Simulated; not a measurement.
All numbers below come from an electronic-structure code, DFT PBE, scalar-relativistic, plane waves, PAW. Settings: cutoff 420 eV, Γ-centred meshes spaced at most about 0.3 Å⁻¹, and about 0.25 Å⁻¹ or finer for metals (2π included), Gaussian smearing. No spin polarisation.

Each guess is relaxed in cell and atoms at zero pressure, on a coarse mesh first where it starts far from rest and then on a converged one. The steps can't lower the symmetry of the start, but it can rise. Energies are static (0 K, no zero-point motion).

Two unrelaxed guesses for GeP5:

A.

Space group I4/mmm (No. 139). a = 5.916 Å, b = 5.916 Å, c = 8.091 Å, α = 90.00°, β = 90.00°, γ = 90.00°
| atom | site | symmetry | x | y | z |
| --- | --- | --- | --- | --- | --- |
| Ge | 2a | 4/mmm | 0.0000 | 0.0000 | 0.0000 |
| P | 8g | 2mm. | 0.5000 | 0.0000 | 0.3803 |
| P | 2b | 4/mmm | 0.0000 | 0.0000 | 0.5000 |

B.

Space group P-6m2 (No. 187). a = 5.957 Å, b = 5.957 Å, c = 4.067 Å, α = 90.00°, β = 90.00°, γ = 120.00°
```tsv
atom	site	symmetry	x	y	z
Ge	1f	-6m2	0.6667	0.3333	0.5000
P	3j	mm2	0.1521	0.8479	0.0000
P	1c	-6m2	0.3333	0.6667	0.0000
P	1b	-6m2	0.0000	0.0000	0.5000
```

Question: Where do they end, and which end is lower?

Answer: A ends lower, by 264 meV/atom. A: I4/mmm at 23.6 Å³/atom → I4/mmm at 18.2 Å³/atom; B: P-6m2 at 20.8 Å³/atom → P-6m2 at 20.7 Å³/atom. Counting P atoms around Ge (those within 1.25 times the shortest such distance or 1.15 times the sum of covalent radii, 1.27 where that leaves under three; a plus sign parts nearer from farther groups; the shortest distance is added where it exceeds 1.18 times the sum of covalent radii), the end of A has Ge 8+4 from 2.7 Å and the end of B has Ge 21 from 3.8 Å. The end of A holds P–P pairs (shortest 2.11 Å); the end of B holds P–P bonds in all directions (shortest 2.17 Å). End of A. Conventional cell: a = 4.746 Å, c = 9.690 Å. Ge is surrounded by 8 P at 2.74 Å and 4 P at 3.36 Å; around P on a site of symmetry 2mm lie 1 P at 2.11 Å, 3 P at 2.74 Å and 2 Ge at 2.74 Å; around P on a site of symmetry 4/mmm lie 8 P at 2.74 Å and 4 Ge at 3.36 Å. End of B. Conventional cell: a = 6.907 Å, c = 3.005 Å. Around Ge lie 2 Ge at 3.01 Å; around P on a site of symmetry mm2 lie 1 P at 2.17 Å and 2 P at 2.36 Å; P on a site of symmetry -6m2 is surrounded by 3 P at 2.17 Å; 1 more site not described.

Ends held by symmetry can be saddle points. Neither end is the lowest form computed: that has space group P6/mmm (No. 191) and lies 99 meV/atom below the better end. Even the lowest of the cells shown lies +0.53 eV/atom against the elements. In I4/mmm, P-6m2 an odd number of electrons in the primitive cell allows no gap without spin; a larger cell or a magnetic state could open one. Some types were kept out of the candidates beforehand, so the set may lack a known form.
